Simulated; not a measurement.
An input:

```yaml
crystal:
  lattice:
    - [-3.9586174209, 3.9255210283, 1.6043201193]
    - [3.9255210283, -3.9586174209, 1.6043201193]
    - [2.1748321127, 2.1748321127, -1.6649362229]
  atoms:
    - { symbol: Tl, position: [0.9990123474, 0.0009876526, 0.0] }
    - { symbol: Tl, position: [0.7509876526, 0.2490123474, 0.5] }
hamiltonian:
  xc: lda
  pseudopotentials:
    kind: paw
    paw:
      Tl: "pseudopotentials/Tl.paw"
basis:
  ecutwfc: 420
  fft_grid_basis: typed
kpoints:
  mp_grid: { grid: [13, 13, 12], shift: [0, 0, 0] }
magnetization:
  spin_polarized: false
scf:
  occupations: { method: fermi_dirac, width: 0.1 }
  lower_state_search: "off"
output:
  stress: true
  write_density: true
  write_potential: true
  elf: true
  volumetric_format: npy
```

Terminal output

```
Warning: the record states the generating functional pbe (its physics header spells it `PBE`), which answers neither for hamiltonian.xc's functional nor for the lda family's — results may be inconsistent (PPs are generated against a specific XC)
Engine: dft, aarch64-unknown-linux-gnu
Pseudopotentials: kind: paw
Pseudopotential: Tl, paw, valence charge 13, recommended cutoff 420 eV (normal) 
Functional definition: SPW92
  exchange = slater_x
  correlation = pw_c
Crystal: 2 atoms, lattice volume = 54.583 Å³
Basis set: ecut = 420 eV, 1065 PW (Γ)
Bands: 17, of which v1, the nominal top of the filled ones, is band 13 counted from 1 (12 counted from 0)
Symmetry: 4 space group operations
Space group: C2/c (ITA 15), of the structure as read, at distance tolerance 3.8e-5 Å
k-points: 553 of 2028
Non-local potential: Tl, projectors of the file, l = 0: 2, l = 1: 2, l = 2: 2, l = 3: 1
PAW form: soft (Blöchl's): semilocal exchange-correlation on the pseudo side does not see the compensation charge
PAW frozen core: Tl, regenerated for the run's functional, and the local potential with it (the file was generated under x = pbe(κ = 0.804, μ = 0.2195149727645171), c = pbe(β = 0.06672455060314922))
PAW one-centre angular grid: Tl, 590 points (default); XC on 64 Gauss nodes
Initial density: superposition of atomic densities (neutral atoms: chi_scale 0, normalization atom), corrected by the library's trained network
Initial wavefunctions: pseudopotential atomic-orbital guess
Functional: x = slater, c = lda
SCF iter   1: F=—  HF=-22293.160999 eV  |F-HF|=—  |Δ(HF+E_count)|=         —  Δρ=5.14e-3  dr2=1.23e-2  ethr=1.77e-3  ⟨swp⟩=5.6  Hψ=46826  notcnv=0
SCF iter   2: F=—  HF=-22293.154925 eV  |F-HF|=—  |Δ(HF+E_count)|=   6.07e-3  Δρ=2.05e-3  dr2=2.07e-3  ethr=4.72e-5  ⟨swp⟩=2.7  Hψ=21305  notcnv=0
SCF iter   3: F=—  HF=-22293.154110 eV  |F-HF|=—  |Δ(HF+E_count)|=   8.15e-4  Δρ=2.56e-4  dr2=3.39e-5  ethr=7.94e-6  ⟨swp⟩=2.0  Hψ=15402  notcnv=0
SCF iter   4: F=—  HF=-22293.154113 eV  |F-HF|=—  |Δ(HF+E_count)|=   2.55e-6  Δρ=7.78e-5  dr2=2.98e-6  ethr=1.30e-7  ⟨swp⟩=2.0  Hψ=16629  notcnv=0
SCF iter   5: F=—  HF=-22293.154112 eV  |F-HF|=—  |Δ(HF+E_count)|=   5.13e-7  Δρ=2.00e-5  dr2=2.91e-7  ethr=1.15e-8  ⟨swp⟩=2.2  Hψ=16690  notcnv=0
SCF iter   6: F=-22293.154112 eV  HF=-22293.154112 eV  |F-HF|=1.77e-8  |Δ(HF+E_count)|=   3.85e-8  Δρ=4.51e-6  dr2=3.14e-8  ethr=3.85e-10  ⟨swp⟩=7.1  Hψ=51139  notcnv=0
SCF 1 converged in 6 iterations: F = -22293.154112 eV  dr2 = 3.14e-8
SCF converged after 6 iterations
Free energy (F): -22293.154112 eV
Harris-Foulkes:  -22293.154112 eV  (|F-HF|=1.77e-8)
Internal energy: -22293.119176 eV  (E = F + TS)
E sigma→0 (E₀):  -22293.136644 eV
Entropy (-TS):   -0.034936 eV (-17.468 meV/atom)
Fermi energy:    10.664156 eV
--- Per-component energies (eV) ---
  E_band       = 23.224068
  E_kinetic    = 668.041731
  E_local      = -1704.044736  (includes V_loc(G=0)·N_el)
  E_nonlocal   = 642.664550
  E_hartree    = 626.782885
  E_xc         = -458.289571
  E_vxc        = -286.771312  (∫ρ·V_xc dr)
  E_paw        = -19736.396494  (= ΣΔE_a)
  E_vpaw       = -550.231038  (= ΣTr[D̂ρ^β])
  E_aug_tail   = 0.000064  (compensation charges beyond the density's cutoff)
  E_ewald      = -2331.594483
  E_core_change = -0.283122  (= ΣΔE_core)
  E_smearing   = -0.034936  (= −TS)
  E_closure    = 0.000000  (closes the sum)
  Σ components = -22293.154112   (vs F -22293.154112, Δ=0.00e0)
--- Stress (GPa, compression-positive) ---
       -0.159548      -0.224359       0.064986
       -0.224359      -0.159548       0.064986
        0.064986       0.064986       0.324890
  P = ⅓ Tr σ = 0.0019 GPa (0.019 kbar)
--- Band table (eV; the first three rows and the last of 553) ---
  k-point 0: bands = ["-1.1555", "-1.1258", "-1.0466", "-0.8240", "-0.8148", "-0.6835", "-0.6794", "-0.4793", "-0.4626", "-0.2811", "0.2724", "5.1978", "7.5319", "17.6700", "20.9213", "21.2419", "21.2584"]
  k-point 1: bands = ["-1.1328", "-1.1281", "-1.0479", "-0.8364", "-0.7956", "-0.6598", "-0.6594", "-0.4788", "-0.4625", "-0.3222", "0.4028", "5.2695", "7.7070", "16.3884", "20.5753", "20.6183", "20.9131"]
  k-point 2: bands = ["-1.1557", "-1.1277", "-0.9802", "-0.8681", "-0.7521", "-0.6057", "-0.5928", "-0.4768", "-0.4609", "-0.4259", "0.8026", "5.4883", "8.2152", "14.1744", "18.2822", "19.4511", "19.8939"]
  k-point 552: bands = ["-1.2577", "-1.2577", "-1.1956", "-1.1956", "-0.5229", "-0.5229", "-0.3151", "-0.3151", "-0.2476", "-0.2476", "5.6179", "5.6179", "7.8108", "7.8108", "16.4499", "16.4499", "17.6186"]
```

Cost: the run behind this (2 atoms in its input) took 17 s on 2 threads (processor not recorded). The program was a development build.
